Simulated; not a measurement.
The calculation used DFT PBE, scalar-relativistic, plane waves, PAW. Cutoff 420 eV, Γ-centred meshes of about 0.25 Å⁻¹ or finer for metals and 0.3 Å⁻¹ for insulators (2π included), Gaussian smearing. No spin polarisation.

These are static total energies at zero pressure.

Two forms of Al₃BP₄ were relaxed alike.

1.

```yaml
crystal:
  lattice:
    - [3.68789, 0.00000, 0.00000]
    - [0.00000, 7.47501, 0.00000]
    - [0.00000, 0.00000, 5.33155]
  atoms:
    - { symbol: Al, position: [0.00000, 0.26936, 0.00184] }
    - { symbol: Al, position: [0.50000, 0.00000, 0.49815] }
    - { symbol: Al, position: [0.00000, 0.73064, 0.00184] }
    - { symbol: B, position: [0.50000, 0.50000, 0.51019] }
    - { symbol: P, position: [0.50000, 0.27981, 0.72731] }
    - { symbol: P, position: [0.00000, 0.00000, 0.22711] }
    - { symbol: P, position: [0.50000, 0.72019, 0.72731] }
    - { symbol: P, position: [0.00000, 0.50000, 0.30626] }
```

2.

```yaml
crystal:
  lattice:
    - [5.27695, 0.00000, 0.00000]
    - [0.00000, 5.27695, 0.00000]
    - [0.00000, 0.00000, 5.27695]
  atoms:
    - { symbol: Al, position: [0.00000, 0.50000, 0.50000] }
    - { symbol: Al, position: [0.50000, 0.50000, 0.00000] }
    - { symbol: Al, position: [0.50000, 0.00000, 0.50000] }
    - { symbol: B, position: [0.00000, 0.00000, 0.00000] }
    - { symbol: P, position: [0.77408, 0.77408, 0.22592] }
    - { symbol: P, position: [0.77408, 0.22592, 0.77408] }
    - { symbol: P, position: [0.22592, 0.77408, 0.77408] }
    - { symbol: P, position: [0.22592, 0.22592, 0.22592] }
```

**Question.** Which would you expect to be lower, and how large is the difference?

**Answer.** Cell 1 is lower, by 14 meV/atom. Cell 1 has Al and B ordered on zinc blende sites, space group Pmm2 (No. 25), 18.4 Å³/atom and a gap of 0.99 eV on its mesh; cell 2 has Al and B ordered on zinc blende sites, space group P-43m (No. 215), 18.4 Å³/atom and a gap of 1.04 eV. In cell 1, Al on a site of symmetry m has 4 P at 2.34–2.37 Å; around B lie 2 P at 2.01 Å and 2 P at 2.14 Å; around P on a site of symmetry m lie 1 B at 2.01 Å and 3 Al at 2.36–2.42 Å; 3 more sites not described. In cell 2, Al is surrounded by 4 P at 2.37 Å; B has 4 P at 2.06 Å; P is surrounded by 1 B at 2.06 Å and 3 Al at 2.37 Å. Both come from trial cells of a structure search, whose lowest cell (Pmn2_1, 18.3 Å³/atom) lies 41 meV/atom below the lower of the two.

Kohn–Sham gaps at this level usually fall short of measured ones. With atoms moved at random, cell 1 came back. Cell 2 had no clear such test and can be a saddle point. Some candidate types were left out of the draw beforehand, so a known form may be missing.

Timing: 3 of the runs behind this (PBE cell relaxation; inputs of 8 to 16 atoms) took 17 to 83 s of wall time each, on one thread of Intel Xeon 6975P-C (Granite Rapids). Launch command: `dft run input.yaml --threads 1 --pin off --max-ram 2560MiB --backend cpu --events-out ev --progress --plain --runs-dir out`. The hosts were shared with other jobs. The program was a development build.
